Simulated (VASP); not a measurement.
Wanted: the native input for a VASP 6.6.1 run.

* Task: single point
* Functional: PBE
* Potentials or basis: VASP PAW PBE potentials, release 64 (Fe)
* Cutoff: 520 eV
* k mesh: 6 × 6 × 6
* Occupations: gaussian, width 0.1 eV
* Spin: collinear spin, typed start
* Starting moments: [0.2, 0.2, 0.2, 0.2, 0.2, 0.2] μB
* Dipole correction: no
* Further INCAR settings: ALGO = Fast; EDIFF = 1e-06; NBANDS = 37

The structure of Fe lies in POSCAR:

```
Fe
1.0
    4.8494446827      2.7998281930      0.8115956779
   -4.8494446827      2.7998281930      0.8115956779
    0.0000000000     -5.5996563860      0.8115956777
Fe
6
Direct
    0.4685452396      0.2229549229      0.0672349605
    0.0672349605      0.4685452396      0.2229549229
    0.2229549229      0.0672349605      0.4685452396
    0.5314547604      0.7770450771      0.9327650395
    0.9327650395      0.5314547604      0.7770450771
    0.7770450771      0.9327650395      0.5314547604
```

The cell was built by a generator and needn't be a form met in nature.

One way to write it, as run:

INCAR

```
SYSTEM = Fe
ALGO = Fast
EDIFF = 1E-6
ENCUT = 520
GGA = PE
ISIF = 2
ISMEAR = 0
ISPIN = 2
LASPH = .TRUE.
LCHARG = .FALSE.
LMAXMIX = 4
LORBIT = 11
LREAL = .FALSE.
LWAVE = .FALSE.
MAGMOM = 0.2 0.2 0.2 0.2 0.2 0.2
NBANDS = 37
NELM = 150
PREC = Accurate
SIGMA = 0.1
```

KPOINTS

```
k-points
0
G
  6 6 6
  0 0 0
```

Potentials or basis: VASP PAW PBE potentials, release 64 (Fe).

Command:

```console
$ cat potpaw_PBE.64/Fe/POTCAR > POTCAR
$ mpirun -np 1 vasp_std > vasp.out
```

Results of the run:

| Property | Result |
| --- | --- |
| Pressure | -0.7 GPa |
| Largest force | 0.011 eV/Å |
| Band gap on the k mesh | none (metal or under the smearing width) |
| Net moment | 0.01 μB per cell |
| Valence electrons inside the program's atomic spheres | Fe 7.48 |

Caveat: the k mesh is coarse (spacing up to 0.45 Å⁻¹), so the values aren't converged.

Run time: 6 min on 1 thread of Intel(R) Xeon(R) Platinum 8488C (Sapphire Rapids), with other jobs on the host, peak memory 0.38 GiB.
